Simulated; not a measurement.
Two states of Na₃Fe₂SbO₆

```
Sb Fe Na O
1.0
     2.60119    4.61769   -0.10081
     2.61809   -4.62747    0.04017
     1.82598    0.07696   -5.25126
Sb Fe Na O
1 2 3 6
Direct
  0.99544 0.01751 0.00385
  0.67879 0.34020 0.98371
  0.34114 0.68071 0.00149
  0.51555 0.50761 0.50599
  0.84916 0.16994 0.49730
  0.15353 0.81699 0.50965
  0.62576 0.92489 0.21429
  0.04597 0.36904 0.78910
  0.36096 0.04735 0.80807
  0.93660 0.62247 0.21055
  0.75509 0.76013 0.82651
  0.24578 0.24087 0.19861
```

Single point with PBE, with U_eff = 6.03 eV on Fe d (all-electron-ortho-atomic projectors). Cutoff 420 eV, PAW datasets, 4×4×4 (shifted by 0, 0, 0.5 steps) k mesh, methfessel-paxton filling (width 0.1363 eV).

State A: Fe2 up, Fe3 up (collinear spin). State B: Fe2 down, Fe3 up (collinear spin).

Task: Which state is lower, and how do they differ?

Result: State B is lower by 1.2 meV an atom at zero smearing.

```json
{"state": "A", "free energy (meV/atom)": "1.2", "largest moment in a small sphere (μB)": "3.37", "net moment (μB/cell)": "8.00", "gap on mesh (eV)": "2.66", "pressure (GPa)": "26.8", "largest force (eV/Å)": "3.92"}
{"state": "B", "free energy (meV/atom)": "0.0", "largest moment in a small sphere (μB)": "3.36", "net moment (μB/cell)": "0.00", "gap on mesh (eV)": "2.74", "pressure (GPa)": "26.8", "largest force (eV/Å)": "3.93"}
```

Origin: a cell with some sites substituted, so it need not be a known compound. Caveats: an odd or shifted mesh can miss the band edges, so this level's true gap may be smaller; no spin-orbit coupling, which can shift this gap by tenths of an eV; atoms or cell far from equilibrium; gaps of Fe, Co and Ni magnets come out low on these datasets.

Run times: of two timed runs behind this (inputs of 12 atoms), the shorter took 37 s of wall time and the longer 80 s, on 2 threads (processor not recorded). The program was a development build.
